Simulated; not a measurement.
Method: DFT PBE, scalar-relativistic, plane waves, PAW. All cells share a 420 eV cutoff and Γ-centred k meshes spaced at most about 0.3 Å⁻¹ (about 0.25 or finer for metals, 2π included). No spin polarisation in the final relaxations.

All energies are static (0 K, no zero-point motion). All come from trial cells, and lower structures may exist.

Problem. Which of these relaxed structures of BiW is the lowest in energy?
A.

Space group Pm-3m (No. 221). a = 3.440 Å, b = 3.440 Å, c = 3.440 Å, α = 90.00°, β = 90.00°, γ = 90.00°
```json
{"atom": "Bi", "site": "1a", "symmetry": "m-3m", "x": "0.0000", "y": "0.0000", "z": "0.0000"}
{"atom": "W", "site": "1b", "symmetry": "m-3m", "x": "0.5000", "y": "0.5000", "z": "0.5000"}
```

B.

Space group P6_3/mmc (No. 194). a = 4.639 Å, b = 4.639 Å, c = 5.132 Å, α = 90.00°, β = 90.00°, γ = 120.00°
```
atom  site  symmetry       x       y       z
  Bi    2c      -6m2  0.3333  0.6667  0.2500
   W    2a      -3m. 0.0000  0.0000  0.0000
```

Solution. B. It has the nickel arsenide type, space group P6_3/mmc (No. 194); the next, A, with the caesium chloride type, space group Pm-3m (No. 221), lies 232 meV/atom higher. Counting all near atoms (those within 1.25 times the shortest distance at each site; a plus sign parts nearer from farther groups), the lowest has Bi 6+6, W 2+6 and the next has Bi 8+6, W 8+6. Even the lowest lies +0.98 eV/atom against the elements.

Spin–orbit coupling, which can matter for Bi and W, is left out. Cells relaxed within their symmetry can be saddle points. Some structure types and database cells were kept out of the candidates from the start, so a known form may be missing.

Timing: of two of the runs behind this (PBE cell relaxation; inputs of 2 to 4 atoms), the shorter took 27 s of wall time and the longer 2.3 min, on one thread of Arm Neoverse V1. Launch command: `dft run input.yaml --threads 1 --pin off --max-ram 2560MiB --backend cpu --events-out ev --progress --plain --runs-dir out`. The hosts were shared, and the program was a development build.
